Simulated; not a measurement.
Sb started on a C site next to a C vacancy in zincblende SiC, 63 atoms, charge +1

The calculation used DFT, PBEsol, PAW, plane waves.

Command:

```sh
dft run in.yaml --threads 7 --pin off --max-ram 13300MiB --runs-dir r --events-out ev --progress --plain
```

The input less its lattice and atoms (starting moments on atoms near the defect: 2 μB in all):

```yaml
crystal:
  symmetry: { detect: false }
kpoints:
  mp_grid: { grid: [1, 1, 1], shift: [0.25, 0.25, 0.25] }
hamiltonian:
  xc: pbesol
total_charge: 1
magnetization:
  spin_polarized: true
scf:
  occupations: { method: fermi_dirac, width: 0.01 }
relax:
  f_tol: 0.03
  max_steps: 80
  escape_saddle: false
  adjacent_minimum: "off"
output:
  forces: true
  eigenvalues: true
  populations: true
  charged_corrections: { epsilon: 9.7 }
```

Start:

```
Si C Sb
1.0
     8.71371    0.00000    0.00000
     0.00000    8.71371    0.00000
     0.00000    0.00000    8.71371
Si C Sb
32 30 1
Direct
  0.00080 0.00044 0.00208
  0.99988 0.00096 0.49997
  0.00420 0.50276 0.00066
  0.99863 0.50316 0.49897
  0.50028 0.99669 0.99969
  0.50274 0.00100 0.50197
  0.49671 0.50125 0.99972
  0.49739 0.49649 0.50155
  0.25113 0.24706 0.00229
  0.25049 0.25045 0.50066
  0.25198 0.75119 0.99908
  0.24820 0.74909 0.49968
  0.74494 0.24892 0.00166
  0.75187 0.25214 0.50466
  0.74919 0.75272 0.00450
  0.74816 0.74936 0.49835
  0.25332 0.00031 0.25203
  0.24762 0.99476 0.75220
  0.24545 0.49962 0.25416
  0.24556 0.50171 0.75343
  0.75263 0.99940 0.24758
  0.74838 0.99485 0.75250
  0.74704 0.49781 0.24852
  0.75004 0.50245 0.75665
  0.00322 0.25080 0.24919
  0.99824 0.25186 0.74895
  0.00036 0.74861 0.25211
  0.99989 0.74894 0.75149
  0.50009 0.24577 0.25002
  0.50128 0.24885 0.75044
  0.50292 0.74645 0.25050
  0.49904 0.74886 0.74706
  0.12580 0.12436 0.12637
  0.12709 0.12230 0.62598
  0.12680 0.62446 0.12442
  0.12684 0.62454 0.62691
  0.62724 0.12432 0.11933
  0.62465 0.12742 0.62565
  0.62201 0.62277 0.12066
  0.37537 0.37413 0.12167
  0.38083 0.87492 0.12487
  0.37572 0.87605 0.62349
  0.87625 0.37585 0.12629
  0.87432 0.38044 0.62709
  0.87421 0.87829 0.12416
  0.87509 0.87290 0.62494
  0.37276 0.12417 0.37329
  0.37607 0.12566 0.87458
  0.37379 0.62494 0.37844
  0.37615 0.62571 0.87225
  0.87496 0.12147 0.37315
  0.87319 0.12349 0.86881
  0.87484 0.62308 0.37386
  0.87459 0.62307 0.87705
  0.12807 0.37402 0.37704
  0.12280 0.36991 0.87661
  0.12081 0.87708 0.37448
  0.12706 0.87894 0.87733
  0.61986 0.37991 0.37218
  0.62550 0.37066 0.87185
  0.62411 0.87743 0.37745
  0.62709 0.87682 0.87306
  0.62286 0.62352 0.62526
```

Steps:

```json
{"step": "start", "energy less the first (eV)": "0.000", "largest force component (eV/Å)": "13.827"}
{"step": "1", "energy less the first (eV)": "-10.926", "largest force component (eV/Å)": "6.221"}
{"step": "2", "energy less the first (eV)": "-14.974", "largest force component (eV/Å)": "3.142"}
{"step": "3", "energy less the first (eV)": "-16.533", "largest force component (eV/Å)": "0.826"}
{"step": "4", "energy less the first (eV)": "-16.847", "largest force component (eV/Å)": "0.383"}
{"step": "5", "energy less the first (eV)": "-16.878", "largest force component (eV/Å)": "0.121"}
{"step": "6", "energy less the first (eV)": "-16.885", "largest force component (eV/Å)": "0.020"}
```

A structure on the way, about -14.97 eV from the start:

```xyz
63
Lattice="8.7137 0.0000 0.0000 0.0000 8.7137 0.0000 0.0000 0.0000 8.7137" Properties=species:S:1:pos:R:3 pbc="T T T"
Si    0.0034    0.0097    0.0079
Si    0.0178    0.0251    4.3540
Si    0.0307    4.3695    0.0209
Si    8.7117    4.3679    4.3461
Si    4.3636    8.7079    0.0074
Si    4.3633    0.0149    4.3569
Si    4.3361    4.3563    8.7128
Si    4.0895    4.0910    4.1976
Si    2.1848    2.1602    0.0120
Si    2.1999    2.1835    4.3110
Si    2.1807    6.5449    0.0113
Si    2.1622    6.5379    4.3536
Si    6.5197    2.1573    0.0126
Si    6.5471    2.1860    4.3732
Si    6.5308    6.5477    0.0272
Si    6.6896    6.6931    4.1766
Si    2.1904    8.7097    2.1897
Si    2.1536    8.7064    6.5433
Si    2.1459    4.3469    2.1872
Si    2.1665    4.3787    6.5957
Si    6.5479    0.0147    2.1589
Si    6.5291    8.6989    6.5511
Si    6.5203    4.3435    2.1620
Si    6.7085    4.1987    6.7523
Si    0.0145    2.1763    2.1797
Si    0.0014    2.1675    6.5280
Si    0.0150    6.5305    2.1743
Si    0.0067    6.5297    6.5530
Si    4.3518    2.1403    2.1611
Si    4.3713    2.1811    6.5744
Si    4.3720    6.5171    2.1798
Si    4.1761    6.7105    6.6940
C     1.0972    1.0848    1.0974
C     1.1142    1.0966    5.4480
C     1.1035    5.4481    1.0900
C     1.1084    5.4342    5.4540
C     5.4576    1.0825    1.0660
C     5.4338    1.1153    5.4438
C     5.4317    5.4343    1.0707
C     3.2657    3.2633    1.0768
C     3.2939    7.6222    1.0915
C     3.2424    7.6599    5.4344
C     7.6319    3.2638    1.0946
C     7.6490    3.2739    5.4540
C     7.6222    7.6376    1.0880
C     7.6485    7.6337    5.4491
C     3.2694    1.0651    3.2434
C     3.2650    1.0891    7.6201
C     3.2278    5.4459    3.2695
C     3.2480    5.4613    7.6509
C     7.6253    1.0793    3.2655
C     7.6178    1.0807    7.5970
C     7.6462    5.4341    3.2324
C     7.6536    5.4519    7.6714
C     1.0838    3.2701    3.2705
C     1.0806    3.2353    7.6314
C     1.0702    7.6312    3.2677
C     1.0985    7.6400    7.6403
C     5.4209    3.2512    3.2392
C     5.4510    3.2277    7.6518
C     5.4408    7.6616    3.2519
C     5.4598    7.6499    7.6381
Sb    5.4118    5.3896    5.4243
```

End:

```xyz
63
Lattice="8.7137 0.0000 0.0000 0.0000 8.7137 0.0000 0.0000 0.0000 8.7137" Properties=species:S:1:pos:R:3 pbc="T T T"
Si    8.7123    8.7107    8.7081
Si    0.0633    0.0619    4.3560
Si    0.0130    4.3581    0.0309
Si    0.0291    4.3413    4.3634
Si    4.3595    0.0115    0.0310
Si    4.3428    0.0274    4.3636
Si    4.3739    4.3725    0.0625
Si    3.9151    3.9138    3.9973
Si    2.1551    2.1534    0.0395
Si    2.2267    2.2251    4.1750
Si    2.1403    6.5612    0.0390
Si    2.1802    6.5159    4.3600
Si    6.5626    2.1388    0.0390
Si    6.5174    2.1785    4.3598
Si    6.5441    6.5426    0.0134
Si    6.7159    6.7145    4.1792
Si    2.1676    8.6843    2.1702
Si    2.1656    0.0592    6.5273
Si    2.1050    4.3733    2.1024
Si    2.2828    4.2813    6.6638
Si    6.5443    0.0185    2.1639
Si    6.5193    0.0445    6.5423
Si    6.5419    4.3542    2.1791
Si    6.7507    4.1428    6.7611
Si    8.6858    2.1660    2.1701
Si    0.0609    2.1639    6.5273
Si    0.0202    6.5429    2.1639
Si    0.0460    6.5178    6.5423
Si    4.3748    2.1033    2.1024
Si    4.2826    2.2811    6.6640
Si    4.3556    6.5404    2.1792
Si    4.1442    6.7495    6.7614
C     1.0709    1.0693    1.1090
C     1.1912    1.1895    5.4142
C     1.0577    5.4744    1.0683
C     1.1746    5.3698    5.4688
C     5.4759    1.0561    1.0683
C     5.3712    1.1731    5.4688
C     5.4682    5.4668    1.1189
C     3.2605    3.2588    1.0996
C     3.2651    7.6261    1.0949
C     3.2138    7.6864    5.4502
C     7.6277    3.2637    1.0948
C     7.6880    3.2122    5.4500
C     7.6325    7.6309    1.0941
C     7.6865    7.6851    5.4541
C     3.2811    1.0384    3.2004
C     3.2532    1.0824    7.6712
C     3.1850    5.4434    3.1784
C     3.2342    5.4731    7.7565
C     7.6236    1.0915    3.2853
C     7.6501    1.0970    7.6129
C     7.6882    5.4433    3.2420
C     7.6765    5.4616    7.6677
C     1.0400    3.2795    3.2003
C     1.0841    3.2517    7.6711
C     1.0931    7.6221    3.2854
C     1.0985    7.6485    7.6130
C     5.4449    3.1835    3.1784
C     5.4744    3.2327    7.7565
C     5.4447    7.6866    3.2421
C     5.4630    7.6752    7.6678
Sb    5.2688    5.2677    5.3679
```

The calculation finished and met its thresholds.

Time: 98 s of wall time on 7 threads of a Neoverse-V2 processor, on a host shared with other runs; peak host memory 1.8 GiB.

Task: How much energy did the relaxation gain, and which atom moved most?

Result: 16.88 eV in 6 steps, from a start with small random displacements; atom 8 (Si) moved 0.70 Å, the median atom 0.07 Å (drift of the whole cell removed).

The moment started at 2 μB and ended at 0.0 μB; no other spin state is shown. The program warned that the state may not be the lowest. The one k point has no symmetry partners, which can distort the end along one axis.
